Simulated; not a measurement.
MgBr₂ (3R-MoS2 type) (r2SCAN+rVV10 geometry), in the program:

```cif
data_structure
_symmetry_space_group_name_H-M 'R3m:H'
_symmetry_Int_Tables_number 160
_cell_length_a 3.7229
_cell_length_b 3.7229
_cell_length_c 19.8993
_cell_angle_alpha 90.000
_cell_angle_beta 90.000
_cell_angle_gamma 120.000
_cell_volume 238.86
loop_
_atom_site_label
_atom_site_type_symbol
_atom_site_symmetry_multiplicity
_atom_site_Wyckoff_symbol
_atom_site_fract_x
_atom_site_fract_y
_atom_site_fract_z
_atom_site_occupancy
Mg1 Mg 3 a 0.66667 0.33333 0.33333 1
Br1 Br 3 a 0.33333 0.66667 0.08355 1
Br2 Br 3 a 0.00000 0.00000 0.24979 1
```

G0W0@PBE with 299 empty bands, a screening cutoff of 140 eV and a 4×4×4 mesh (PAW, contour deformation) gives 5.490 eV over the mesh points, from a PBE gap of 3.497 eV; it sums over 311 bands with 313 plane waves in the screening and a wave cutoff of 420 eV. No extrapolation in bands, cutoff or mesh was made for G0W0. The calculation is spin-unpolarised, and the structure need not be a phase that has been made.

(1) Estimate the gap with mesh 6×6×6, empty bands 129, screening cutoff 80 eV.

(2) Estimate the gap with starting point HSE06.

Results:

(1) 5.309 eV (-0.181 eV), from a Kohn-Sham gap of 3.501 eV.

(2) 6.035 eV (+0.545 eV), from a Kohn-Sham gap of 4.627 eV.

The runs are scalar-relativistic, without spin-orbit coupling.

Run times: 3 timed runs behind this (inputs of 3 atoms) needed 5.9 to 10 min of wall time each, on 2 threads of Arm Neoverse V1. Launch command: `dft run input.yaml --threads 2 --pin off --max-ram 3686MiB --backend cpu --events-out ev --progress --plain --runs-dir out`. The hosts were shared, and the program was a development build.
